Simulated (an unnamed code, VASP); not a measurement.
**Mg4H in VASP and in the unnamed code**

INCAR

```
PREC     = Accurate       # precision mode
ENCUT    = 600            # plane-wave cutoff, eV
EDIFF    = 1E-7           # SCF threshold, eV
ISMEAR   = 0              # smearing method
SIGMA    = 0.1            # smearing width, eV
LREAL    = False          # projectors in reciprocal space
LASPH    = True           # aspherical terms in the spheres
NELM     = 80             # most SCF steps
ALGO     = Normal         # electronic algorithm
ISIF     = 3              # what is computed and relaxed
LWAVE    = False          # write WAVECAR
LCHARG   = False          # write CHGCAR
GGA      = PE             # functional
IBRION   = 2              # ionic algorithm
NSW      = 90             # ionic steps
EDIFFG   = -0.04          # ionic threshold
```

KPOINTS

```
regular mesh
0
Gamma
  4 4 4
```

POSCAR

```
Mg4H
1.0
    4.1351582800      0.0000000000      0.0000000000
    0.0000000000      4.1351582800      0.0000000000
    0.0000000000      0.0000000000      4.1351582800
Mg H
4 1
Direct
    0.5000000000      0.5000000000      0.5000000000
    0.0000000000      0.5000000000      0.5000000000
    0.5000000000      0.0000000000      0.5000000000
    0.5000000000      0.5000000000      0.0000000000
    0.0000000000      0.0000000000      0.0000000000
```

Input for the unnamed code:

```yaml
crystal:
  lattice:
    - [4.13515828, 0.0, 0.0]
    - [0.0, 4.13515828, 0.0]
    - [0.0, 0.0, 4.13515828]
  atoms:
    - { symbol: Mg, position: [0.5, 0.5, 0.5] }
    - { symbol: Mg, position: [0.0, 0.5, 0.5] }
    - { symbol: Mg, position: [0.5, 0.0, 0.5] }
    - { symbol: Mg, position: [0.5, 0.5, 0.0] }
    - { symbol: H, position: [0.0, 0.0, 0.0] }
basis:
  ecutwfc: 420
kpoints:
  mp_grid: { grid: [4, 4, 4] }
hamiltonian:
  xc: pbe
scf:
  occupations: { method: gaussian, width: 0.1 }
  lower_state_search: "off"
output:
  forces: true
  stress: true
  eigenvalues: true
relax:
  adjacent_minimum: "off"
  f_tol: 0.04
  max_steps: 70
  cell: { stress_tol: 0.4 }
```

Change from the starting cell: species swapped into the Mn4N type (Pm-3m, No. 221).

Alike in both runs: task relaxation of cell and atoms; functional PBE; k mesh 4 × 4 × 4; occupations gaussian, width 0.1 eV; no spin polarisation.

|  | VASP | unnamed code |
| --- | --- | --- |
| version | VASP 6.6.1 | unnamed code |
| potentials or method | VASP PAW PBE potentials, release 64 (Mg, H) | scalar-relativistic, plane waves, PAW |
| plane-wave cutoff (eV) | 600 | 420 |
| valence electrons in the cell | 9 | 41 |

VASP gave:

```
gap on the k mesh at the Fermi level, each at its own relaxed structure (eV) : none
relaxed volume (Å³/atom)                                                     : 32.77
relaxed cell length with the largest relative difference (Å)                 : 5.472
energy change over the relaxation (meV/atom)                                 : -1742
```

Which values does the unnamed code return?

gap on the k mesh at the Fermi level, each at its own relaxed structure (eV): none; relaxed volume (Å³/atom): 32.07; relaxed cell length with the largest relative difference (Å): 5.433; energy change over the relaxation (meV/atom): -1729.

A gap of «none» marks a metal or a gap that the smearing closes. The two sets of potentials don't hold the same shells in valence.

Caveats: the k mesh is coarse (spacing up to 0.38 Å⁻¹), so the values aren't converged; the volume moved by over 15 %.

Cost of the runs:

- unnamed code: 9.6 s of wall time on 1 thread of an Intel Xeon 6975P-C (Granite Rapids), started by `dft run input.yaml --threads 1 --pin off --max-ram 2048MiB --backend cpu --events-out ev --progress --plain --runs-dir out`.

Each time is that of a single run on a host shared with other jobs, which can slow it. The unnamed code's time covers its whole relaxation, of 11 steps. The unnamed code was a development build. These times show the scale of the cost.
